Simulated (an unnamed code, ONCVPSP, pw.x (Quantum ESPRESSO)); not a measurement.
## Equation-of-state test of one ONCV potential (B)

ONCVPSP 4.0.1 input, shortened (lines: element, Z, core and valence counts, functional; n l f; lmax; l rc ep ncon nbas qcut; lloc lpopt rc5 dvloc0; l nproj debl; icmod fcfact rcfact), PBEsol, scalar-relativistic:

```
  B 5.00    1    2  -116133      upf
    1    0    2.00
    2    0    2.00
    2    1    1.00
    2
    0    1.35    0.00    5    8    4.60
    1    2.45    0.00    3    6    7.20
    2    1.90    0.18    3    8    6.00
    4    5    1.15    0.00
    0    2    2.70
    1    2    2.70
    2    2    2.90
    1    0.55    0.00
```

Atomic tests: cutoffs needed: 12 Ha and 53 Ha (the cutoffs (Ha) at which the residual kinetic energy of the hardest occupied pseudo-wave falls to 1 and 0.1 mHa per electron) The cutoffs count occupied waves only; projector 2 of the s channel, the hardest unoccupied one, needs 46 Ha at the loose tolerance.; ghost test: no bound ghost flagged; no localised positive-energy state flagged; largest excitation error: +101 meV (all-electron minus pseudo) for 2s1 2p0, out of 4 test configurations.

Crystal test: fcc B in pw.x 7.5, no spin, 18³ k-points, Fermi–Dirac smearing 0.01 Ry, cutoffs 125/500 Ry. The reference is all-electron LAPW (unnamed code) with the same functional, mesh and smearing; V0 and B0 come from Birch–Murnaghan fits to the pressures at five volumes. Errors are pseudo minus all-electron; Δ is the rms difference of the E(V) curves that follow from these fits, minima aligned, over ±6 % about the mean V0. Mesh and smearing are coarse, so the numbers serve the comparison and aren't converged zero-temperature values; the lattice is a test structure that the element need not adopt.

```csv
V (Å³/atom),P all-electron (GPa),P pseudo (GPa)
5.544,15.12,5.43
5.690,6.84,-1.98
5.836,-0.51,-8.55
5.982,-7.04,-14.38
6.128,-12.83,-19.54
```

All-electron: a0 = 2.856 Å (V0 = 5.83 Å³/atom), B0 = 278.7 GPa.

Pseudopotential: mean pressure error (GPa): -8.12; a0 (Å): 2.827; a0 error (%): -1.02; B0 error (%): +0.2; Δ (meV/atom): 10.8. The largest radius (2.45 bohr) exceeds half the bond length (1.91 bohr), so the spheres overlap, which is one possible source of error among others. This is a poor potential for the solid.

Task: At the middle volume, how do free energy and pressure move when the wave cutoff is lowered (ecutrho kept at four times it)?

Result:

```json
{"cutoff (Ry)": "56", "shift of F (meV/atom)": "+5.4", "shift of P (GPa)": "-0.12"}
{"cutoff (Ry)": "75", "shift of F (meV/atom)": "+2.2", "shift of P (GPa)": "+0.16"}
{"cutoff (Ry)": "100", "shift of F (meV/atom)": "+1.7", "shift of P (GPa)": "+0.04"}
```

The run at the middle volume (195 k-points, 5 iterations) took about 16 s on one core of a shared host (Intel(R) Xeon(R) Processor @ 2.60GHz, 24 threads, 32 GiB, load 5).
